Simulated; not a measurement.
An input:

```yaml
crystal:
  lattice:
    - [2.8903735483, 0.0, 0.0]
    - [-1.4451867741, 2.5031369193, 0.0]
    - [0.0, 0.0, 9.2517654226]
  atoms:
    - { symbol: Ti, position: [0.0, 0.0, 0.0], spin: 0.197 }
    - { symbol: Ti, position: [0.0, 0.0, 0.5], spin: 0.197 }
    - { symbol: Ti, position: [0.3333333333, 0.6666666667, 0.25], spin: -0.129 }
    - { symbol: Ti, position: [0.6666666667, 0.3333333333, 0.75], spin: -0.129 }
hamiltonian:
  xc: r2scan
  pseudopotentials:
    kind: paw
    paw:
      Ti: "pseudopotentials/Ti.paw"
basis:
  ecutwfc: 500
  fft_grid_basis: typed
kpoints:
  mp_grid: { grid: [16, 16, 5], shift: [0, 0, 0] }
magnetization:
  spin_polarized: true
scf:
  occupations: { method: fermi_dirac, width: 0.05 }
output:
  stress: true
```

and its output:

```
Engine: dft, x86_64-unknown-linux-gnu
Pseudopotentials: kind: paw
Pseudopotential: Ti, paw, valence charge 12, recommended cutoff 500 eV (meta_gga) 
Functional definition: r2SCAN
  parameter k0 = 0.174
  parameter k1 = 0.065
  parameter a1 = 4.9479
  exchange = r2scan_x(k0 = k0, k1 = k1, a1 = a1)
  correlation = r2scan_c
Crystal: 4 atoms, lattice volume = 66.937 Å³
Basis set: ecut = 500 eV, 1665 PW (Γ), exchange–correlation on 96×96×288 points (64 copies of the dense FFT grid, shifted against one another)
Bands: 30, of which v1, the nominal top of the filled ones, is band 24 counted from 1 (23 counted from 0)
Symmetry: 24 space group operations
Space group: P63/mmc (ITA 194), of the structure as read, at distance tolerance 4.1e-5 Å
Magnetic group: BNS 194.263 (UNI 1493), of the structure as read, at distance tolerance 4.1e-5 Å
k-points: 90 of 1280
Non-local potential: Ti, projectors of the file, l = 0: 3, l = 1: 2, l = 2: 3, l = 3: 1
PAW form: soft (Blöchl's): semilocal exchange-correlation on the pseudo side does not see the compensation charge
PAW frozen core: Ti, regenerated for the run's functional (the file was generated under x = pbe(κ = 0.804, μ = 0.2195149727645171), c = pbe(β = 0.06672455060314922))
PAW one-centre angular grid: Ti, 590 points (default); XC on 160 Gauss nodes
Initial density: superposition of atomic densities (chi_scale 0.1, normalization cell)
Starting moments: Σ|m| = 0.652 μB on 4 of 4 sites
Initial wavefunctions: pseudopotential atomic-orbital guess
Functional: x = r2scan, c = r2scan; τ floored in thin density (d = 2e-4 eV/Å³)
SCF iter   1: F=—  HF=-10018.582847 eV  |F-HF|=—  |Δ(HF+E_count)|=         —  Δρ=3.44e-2 (↑3.44e-2 ↓3.31e-2)  dr2=3.08e0  dr2_τ=1.45e-2  dr2_m=9.32e-3  M=0.114 μB ∫|m|=0.448 μB  β_m=1.00  ethr=3.10e-3  ⟨swp⟩=4.3  Hψ=20371  notcnv=0
Mixer restart at iter 1: flushing history
spin=Collinear: Kerker preconditioning applied to the charge; magnetization (m = ρ↑ − ρ↓) channel mixes plain (no charge-response kernel on spin).
SCF iter   2: F=—  HF=-10017.634544 eV  |F-HF|=—  |Δ(HF+E_count)|=   9.48e-1  Δρ=2.14e-2 (↑2.14e-2 ↓2.14e-2)  dr2=1.30e0  dr2_τ=4.35e-3  dr2_m=1.70e-4  M=0.123 μB ∫|m|=0.465 μB  β_m=0.41  ethr=3.10e-3  ⟨swp⟩=2.6  Hψ=10615  notcnv=0  κ⁻¹=1.0e0(r=1)
SCF iter   3: F=—  HF=-10017.064354 eV  |F-HF|=—  |Δ(HF+E_count)|=   5.70e-1  Δρ=7.34e-3 (↑7.22e-3 ↓7.34e-3)  dr2=5.74e-2  dr2_τ=1.90e-3  dr2_m=7.16e-3  M=0.127 μB ∫|m|=0.477 μB  β_m=1.00  ethr=2.70e-3  ⟨swp⟩=3.2  Hψ=10828  notcnv=0  κ⁻¹=2.3e-2(r=2)
...
SCF converged after 22 iterations
Magnetization: 0.0001 μB (24.0000 up, 24.0000 down)
Absolute magnetization: 0.0003 μB (∫|ρ↑−ρ↓|, with the PAW one-centre terms)
Spin contamination: 0.0000 ħ² per cell (⟨S²⟩ above its minimum at these occupations)
Per-site moments (μB) at R_I (Å): [(8.125086592020564e-5, 1.1764895424670756), (8.125086592017668e-5, 1.1764895424670756), (-5.0560287892549505e-5, 1.1764895424670756), (-5.0560287892624444e-5, 1.1764895424670756)]
Free energy (F): -10017.274555 eV
Harris-Foulkes:  -10017.274555 eV  (|F-HF|=1.20e-9)
Internal energy: -10017.233193 eV  (E = F + TS)
E sigma→0 (E₀):  -10017.253874 eV
Entropy (-TS):   -0.041363 eV (-10.341 meV/atom)
Fermi energy:    13.920565 eV
--- Per-component energies (eV) ---
  E_band       = -652.390509
  E_kinetic    = 1093.638805
  E_local      = -3155.230234  (includes V_loc(G=0)·N_el)
  E_nonlocal   = 29.274604
  E_hartree    = 1298.510083
  E_xc         = -372.533991
  E_vxc        = -532.604198  (∫ρ·V_xc dr)
  E_paw        = -4227.336574  (= ΣΔE_a)
  E_vpaw       = -721.126027  (= ΣTr[D̂ρ^β])
  E_aug_tail   = 0.000366  (compensation charges beyond the density's cutoff)
  E_vtau       = 36.636606  (kinetic-family band-sum trace: ∫τ·v_τ [+ j·A + Jᵃ·Aᵃ] dr)
  E_ewald      = -4682.542424
  E_core_change = -1.013829  (= ΣΔE_core)
  E_smearing   = -0.041363  (= −TS)
  E_closure    = -0.000000  (closes the sum)
  Σ components = -10017.274555   (vs F -10017.274555, Δ=0.00e0)
--- Stress (GPa, compression-positive) ---
        5.109707      -0.000000       0.000000
        0.000000       5.109707       0.000000
        0.000000       0.000000       4.598404
  P = ⅓ Tr σ = 4.9393 GPa (49.393 kbar)
--- Band table (eV; the first three rows and the last of 180) ---
  k-point 0 ↑: bands = ["-45.1797", "-45.1101", "-45.0887", "-45.0181", "-20.7438", "-20.3617", "-20.3289", "-20.0387", "-20.0387", "-20.0045", "-20.0045", "-19.9533", "-19.9533", "-19.9289", "-19.9186", "-19.9186", "7.2764", "9.2416", "9.2674", "11.0485", "13.9825", "14.0412", "14.5933", "14.7156", "14.7156", "14.7863", "14.7863", "14.9624", "15.1236", "15.1236"]
  k-point 1 ↑: bands = ["-45.1759", "-45.1263", "-45.0724", "-45.0220", "-20.7247", "-20.4711", "-20.2177", "-20.0363", "-20.0363", "-20.0095", "-20.0095", "-19.9497", "-19.9483", "-19.9483", "-19.9211", "-19.9211", "7.3669", "8.6153", "9.9019", "10.9992", "13.8799", "14.2445", "14.4552", "14.7431", "14.7431", "14.8171", "14.8171", "14.9042", "15.0778", "15.0778"]
  k-point 2 ↑: bands = ["-45.1647", "-45.1475", "-45.0510", "-45.0334", "-20.6691", "-20.5818", "-20.1026", "-20.0296", "-20.0296", "-20.0197", "-20.0197", "-20.0099", "-19.9379", "-19.9379", "-19.9279", "-19.9279", "7.6332", "8.0591", "10.4539", "10.8206", "13.9239", "14.1575", "14.5055", "14.7412", "14.8172", "14.8172", "14.8761", "14.8761", "15.0040", "15.0040"]
  k-point 89 ↓: bands = ["-45.0089", "-45.0084", "-44.9857", "-44.9852", "-20.5439", "-20.5144", "-20.5105", "-20.4876", "-20.3793", "-20.3468", "-20.3357", "-20.2985", "-20.1752", "-20.1273", "-20.0898", "-20.0879", "12.3175", "12.3289", "12.4266", "12.4575", "12.6299", "12.6300", "12.7829", "12.7859", "13.9104", "13.9315", "14.0020", "14.1308", "15.7807", "15.8024"]
```

A run of the r2SCAN equation of state behind this (4 atoms in its input) took 36 s of wall time on 2 threads of Intel Xeon Platinum 8488C (Sapphire Rapids), with a peak memory of 0.76 GiB. Launch command: `dft run input.yaml --threads 2 --pin off --max-ram 6144MiB --backend cpu --events-out ev --progress --plain --runs-dir out`. The host was shared, and the program was a development build.
